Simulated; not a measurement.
**fluorite-structured EuCl2**

Level of theory: DFT, PBE+U (U_eff = 6 eV on Eu 4f), scalar-relativistic, collinear spin; plane waves to 420 eV with PAW datasets, 6×6×6 k-mesh, Gaussian smearing of 0.05 eV; PAW files: the program's generated set soft_2.

```xyz
3
Lattice="0.0000 3.5106 3.5106 3.5106 0.0000 3.5106 3.5106 3.5106 0.0000" Properties=species:S:1:pos:R:3 pbc="T T T"
Eu    0.0000    0.0000    0.0000
Cl    1.7553    1.7553    1.7553
Cl    5.2659    5.2659    5.2659
```

The cell came from substitution into a structure type; whether the compound takes it is for experiment to say.

Magnetic state: ferromagnetic, site spin moments Eu 6.90 μB.

Cell and atoms are those of this level's equilibrium.

The cell has space group Fm-3m (read at 0.01 Å). In it the stress is 0.00, 0.00, 0.00, 0.00, 0.00, 0.00 GPa and the largest force component 0.000 eV/Å. Each change below starts from this cell, without further relaxation. Stress is in GPa, positive in compression, in the order xx, yy, zz, yz, xz, xy; energies are counted from the cell above.

Problem. What happens when atom 1 (Eu) is moved by 0.08 Å along y?

Solution. The energy changes by 7.0 meV per cell, and the force on it along the shift is -0.175 eV/Å (−F/u = 2.18 eV/Å²). Stress: 0.08, 0.05, 0.08, 0.00, 0.00, 0.00.
```tsv
atom	Fx (eV/Å)	Fy	Fz
Eu1	0.000	-0.175	0.000
Cl2	0.000	0.087	0.000
Cl3	0.000	0.087	0.000
```
In a harmonic crystal the energy would rise by −½F·u = ½ × 2.18 × 0.08² eV = 7.0 meV, which matches.

Problem. A single strain component, atoms carried along, gave the stress -0.33, -0.33, -1.29, 0.00, 0.00, 0.00. Which component, and about how large?

Solution. An engineering strain of 2 % in zz; the energy changes by 7.1 meV per cell.

Problem. All atoms and the cell are disturbed at random:
```
CELL_PARAMETERS angstrom
0.02557 3.46863 3.46118
3.53376 0.00130 3.48545
3.53489 3.49403 0.00016
ATOMIC_POSITIONS crystal
Eu 0.93768 0.99675 0.05974
Cl 0.28391 0.28884 0.20106
Cl 0.77841 0.71440 0.73920
```
Give the energy change, the stress and the forces.

Solution. 373.3 meV per cell; stress 2.60, 3.97, 3.53, 0.06, -1.67, -1.91 GPa. The gap on the mesh goes from 3.84 eV to 3.70 eV. Spin moments: Eu 6.80 μB.
```tsv
atom	Fx (eV/Å)	Fy	Fz
Eu1	-0.911	0.359	0.932
Cl2	0.318	-0.437	-1.149
Cl3	0.592	0.079	0.217
```

For elements this heavy, spin–orbit coupling would shift levels and gaps; it isn't included here. The run wasn't fully tested for a lower electronic state. Site moments are of spin, integrated over atomic spheres.

Time and hardware: 4 timed runs behind this (inputs of 3 atoms) took 8.7 to 44 s of wall time each, on 2 threads of Intel Xeon Platinum 8259CL (Skylake/Cascade Lake). Launch command: `dft run input.yaml --threads 2 --pin off --max-ram 2662MiB --backend cpu --events-out ev --progress --plain --runs-dir out`. The hosts were shared with other jobs. The program was a development build.
